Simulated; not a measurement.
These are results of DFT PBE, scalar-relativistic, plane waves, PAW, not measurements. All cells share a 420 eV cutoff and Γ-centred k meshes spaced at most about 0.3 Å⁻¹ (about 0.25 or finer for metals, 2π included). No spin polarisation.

Temperature and zero-point effects are left out.

Two relaxed structures of Mg₂SiN₂:

A.

```yaml
crystal:
  lattice:
    - [-1.88214, 1.88214, 4.80601]
    - [1.88214, -1.88214, 4.80601]
    - [1.88214, 1.88214, -4.80601]
  atoms:
    - { symbol: Mg, position: [0.75000, 0.25000, 0.50000] }
    - { symbol: Mg, position: [0.25000, 0.75000, 0.50000] }
    - { symbol: Si, position: [0.00000, 0.00000, 0.00000] }
    - { symbol: N, position: [0.65809, 0.65809, 0.00000] }
    - { symbol: N, position: [0.34192, 0.34192, 0.00000] }
```

B.

```yaml
crystal:
  lattice:
    - [2.89363, 0.00000, 0.00000]
    - [-1.44681, 2.50596, 0.00000]
    - [0.00000, 0.00000, 7.46728]
  atoms:
    - { symbol: Mg, position: [0.66667, 0.33333, 0.33115] }
    - { symbol: Mg, position: [0.33333, 0.66667, 0.66885] }
    - { symbol: Si, position: [0.00000, 0.00000, 0.00000] }
    - { symbol: N, position: [0.66667, 0.33333, 0.86368] }
    - { symbol: N, position: [0.33333, 0.66667, 0.13632] }
```

Task: Which form is favoured at zero pressure, and by what margin per atom?

Result: B is lower, by 1.04 eV/atom. A has space group I4/mmm (No. 139), 13.6 Å³/atom and no gap on its mesh; B has space group P-3m1 (No. 164), 10.8 Å³/atom and no gap. The shortest distance is 2.08 Å (Mg–N) in A and 1.96 Å (Si–N) in B. The denser one is the lower, and pressure would at first widen the difference. In A, Mg is surrounded by 4 N at 2.08 Å, 4 Mg at 2.66 Å and 4 Si at 3.05 Å; Si has 8 Mg at 3.05 Å, 8 N at 3.06 Å and 2 N at 3.29 Å; N has 4 Mg at 2.08 Å, 5 N at 3.04–3.19 Å, 4 Si at 3.06 Å and 1 Si at 3.29 Å. In B, Mg is surrounded by 3 N at 2.22 Å; Si has 6 N at 1.96 Å; around N lie 3 Si at 1.96 Å and 3 Mg at 2.22 Å. Both come from invented guesses.

Cells relaxed within their symmetry can be saddle points.
